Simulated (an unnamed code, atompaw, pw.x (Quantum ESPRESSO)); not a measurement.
**P (Z = 15): does the PAW (atompaw) potential hold in the solid?**

P, PAW, made with atompaw 4.2.0.5 (PBE, scalar-relativistic). Core [Ne], reference 3s2 3p3. Waves: 3s (bound): rc 1.60 bohr; 3s channel at 1.7 Ry: rc 1.60 bohr; 3p (bound): rc 2.00 bohr; 3p channel at -0.26 Ry: rc 2.00 bohr; 3d channel at 0.3 Ry: rc 2.00 bohr; 3d channel at 2.2 Ry: rc 1.90 bohr. Local part: bessel scheme, radius 1.80 bohr. Core correction: smooth core density matched at 1.10 bohr. Augmentation charge: sinc compensation charge, radius 1.80 bohr; PAW radius 2.00 bohr; waves and projectors: custom rrkj vanderbiltortho.

Atomic tests: cutoffs needed: 15 Ry and 21 Ry (the cutoffs (Ry, on a coarse ladder) from which the occupation-weighted sum of valence levels, in a spherical-Bessel basis at the reference potential, stays within 10 and 1 mRy of its value at 400 Ry); ghost test: no extra level below or beside the all-electron valence levels (s, p, d, f tested) (spherical-Bessel basis up to 400 Ry, 20 bohr box); lowest eigenvalue of the overlap operator: 0.43 (s channel).

Crystal test: sc P in pw.x 7.5, no spin, 13³ k-points, Fermi–Dirac smearing 0.01 Ry, cutoffs 40/400 Ry. The lattice is a test structure that the element need not adopt, and mesh and smearing are coarse.

pw.x input:

```
&control
  calculation='scf', prefix='x', pseudo_dir='./', outdir='./tmp', tstress=.true., disk_io='low'
/
&system
  ibrav=0, nat=1, ntyp=1, ecutwfc=40, ecutrho=400, nbnd=9,
  occupations='smearing', smearing='fd', degauss=0.01
/
&electrons
  conv_thr=1e-09, mixing_beta=0.4, electron_maxstep=70
/
ATOMIC_SPECIES
P 1.0 P.UPF
CELL_PARAMETERS angstrom
  2.44526365 0.00000000 0.00000000
  0.00000000 2.44526365 0.00000000
  0.00000000 0.00000000 2.44526365
ATOMIC_POSITIONS crystal
P 0.0000 0.0000 0.0000
K_POINTS automatic
13 13 13 0 0 0
```

```bash
pw.x < P.scf.in > P.scf.out
```

Q: How does the run end?

A: Failed (c_bands: too many bands are not converged).  The log shows:

```
Message from routine setup:
     using ibrav=0 with symmetry is DISCOURAGED, use correct ibrav instead
     lattice parameter (alat)  =       4.6209  a.u.
     unit-cell volume          =      98.6674 (a.u.)^3
     number of electrons       =         5.00
     number of Kohn-Sham states=            9
     kinetic-energy cutoff     =      40.0000  Ry
     charge density cutoff     =     400.0000  Ry
     scf convergence threshold =      1.0E-09
     Exchange-correlation= SLA PW PBX PBC
     number of k points=    84  Fermi-Dirac smearing, width (Ry)=  0.0100
     negative rho (up, down):  2.343E-04 0.000E+00
     iteration #  1     ecut=    40.00 Ry     beta= 0.40
     c_bands:  5 eigenvalues not converged
     c_bands:  2 eigenvalues not converged
     c_bands:  2 eigenvalues not converged
     c_bands:  3 eigenvalues not converged
     [... 16 repeated lines left out ...]
     negative rho (up, down):  4.599E-04 0.000E+00
     total energy              =     -55.51806711 Ry
     estimated scf accuracy    <       0.00541460 Ry
     iteration #  2     ecut=    40.00 Ry     beta= 0.40
     [... 1 repeated lines left out ...]
     negative rho (up, down):  9.286E-04 0.000E+00
     total energy              =     -55.51963433 Ry
     estimated scf accuracy    <       0.00194730 Ry
     iteration #  3     ecut=    40.00 Ry     beta= 0.40
     [... 5 repeated lines left out ...]
     negative rho (up, down):  9.269E-04 0.000E+00
     total energy              =     -55.52257953 Ry
     estimated scf accuracy    <       0.00000127 Ry
     iteration #  4     ecut=    40.00 Ry     beta= 0.40
     [... 77 repeated lines left out ...]
     Error in routine c_bands (1):
     too many bands are not converged
```
